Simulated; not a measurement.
Method: DFT PBE, scalar-relativistic, plane waves, PAW. All cells share a 420 eV cutoff and Γ-centred k meshes spaced about 0.3 Å⁻¹ or finer (0.25 for metals, 2π included). No spin polarisation.

A search over trial structures of Nb₅N gave this relaxed cell.

```cif
data_structure
_symmetry_space_group_name_H-M 'I4/mmm'
_symmetry_Int_Tables_number 139
_cell_length_a 3.2417
_cell_length_b 3.2417
_cell_length_c 18.2480
_cell_angle_alpha 90.000
_cell_angle_beta 90.000
_cell_angle_gamma 90.000
_cell_volume 191.76
loop_
_atom_site_label
_atom_site_type_symbol
_atom_site_symmetry_multiplicity
_atom_site_Wyckoff_symbol
_atom_site_fract_x
_atom_site_fract_y
_atom_site_fract_z
_atom_site_occupancy
Nb1 Nb 4 e 0.50000 0.50000 0.38678 1
Nb2 Nb 2 b 0.50000 0.50000 0.00000 1
Nb3 Nb 4 e 0.00000 0.00000 0.29549 1
N1 N 2 a 0.00000 0.00000 0.00000 1
```

Q: Does it survive phonon and random-displacement tests?

A: As far as tested, yes. The phonons at Γ show no imaginary mode. (Phonon run: 14×14×14 k mesh, Gaussian smearing of 0.10 eV.) After random moves of the atoms it relaxes back. Other q points weren't tested. The optical modes at Γ run from 100 to 632 cm⁻¹. Nb on a site of symmetry 4mm is surrounded by 1 N at 2.07 Å, 4 Nb at 2.83 Å and 9 Nb at 3.09–3.33 Å; Nb on a site of symmetry 4/mmm has 4 N at 2.29 Å, 12 Nb at 3.09–3.24 Å and 2 Nb at 3.73 Å; around Nb on a second site of symmetry 4mm lie 8 Nb at 2.83 Å, 5 Nb at 3.24–3.33 Å and 1 Nb at 3.73 Å; around N lie 2 Nb at 2.07 Å and 4 Nb at 2.29 Å.

Phonons of metals hang on the k mesh and the smearing.

Time and hardware: one of the runs behind this, the PBE cell relaxation (6 atoms in its input), took 4.6 min of wall time on one thread of Arm Neoverse V1, with a peak memory of 0.87 GiB. Command: `dft run input.yaml --threads 1 --pin off --max-ram 2560MiB --backend cpu --events-out ev --progress --plain --runs-dir out`. The host was shared, so the time is rough. The program was a development build.
